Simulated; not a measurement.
Method: DFT PBE, scalar-relativistic, plane waves, PAW. Settings: cutoff 420 eV, Γ-centred meshes spaced at most about 0.3 Å⁻¹, and about 0.25 Å⁻¹ or finer for metals (2π included), Gaussian smearing. No spin polarisation.

These are static total energies at zero pressure.

Two relaxed structures of In₂GeO₃:

A.

```
CELL_PARAMETERS angstrom
3.30505 0.00000 0.00000
-1.65252 2.86225 0.00000
0.00000 0.00000 10.49082
ATOMIC_POSITIONS crystal
In 0.66667 0.33333 0.64314
In 0.33333 0.66667 0.35686
Ge 0.00000 0.00000 0.00000
O 0.66667 0.33333 0.27192
O 0.33333 0.66667 0.72808
O 0.00000 0.00000 0.50000
```

B.

```
CELL_PARAMETERS angstrom
3.21500 0.00000 0.00000
0.00000 3.21500 0.00000
0.00000 0.00000 8.04142
ATOMIC_POSITIONS crystal
In 0.00000 0.50000 0.67457
In 0.50000 0.00000 0.32543
Ge 0.00000 0.00000 0.00000
O 0.00000 0.50000 0.39109
O 0.50000 0.00000 0.60891
O 0.50000 0.50000 0.00000
```

**Question.** Which form is favoured at zero pressure, and by what margin per atom?

**Answer.** A is lower, by 132 meV/atom. A has space group P-3m1 (No. 164), 16.5 Å³/atom and no gap on its mesh; B has space group P-4m2 (No. 115), 13.9 Å³/atom and no gap. Counting O atoms around Ge and In (those within 1.25 times the shortest such distance or 1.15 times the sum of covalent radii; a plus sign parts nearer from farther groups; the shortest distance is added where it is long for a bond), A has In 3+3, Ge 6 from 3.4 Å and B has In 5, Ge 4 from 2.3 Å. In A, In is surrounded by 3 O at 2.11 Å and 3 O at 2.43 Å; Ge is surrounded by 6 Ge at 3.31 Å and 6 O at 3.43 Å; O on a site of symmetry 3m has 3 In at 2.11 Å, 3 O at 3.06 Å, 6 O at 3.31 Å and 3 Ge at 3.43 Å; 1 more site not described. In B, In has 5 O at 2.28–2.33 Å; Ge has 4 O at 2.27 Å; O on a site of symmetry 2mm is surrounded by 5 In at 2.28–2.33 Å; 1 more site not described. Both come from invented guesses.

Weakly bound directions are ill-defined at this level, which has no dispersion term (P-3m1), and this can change margins and order among such cells. Cells relaxed within their symmetry can be saddle points.
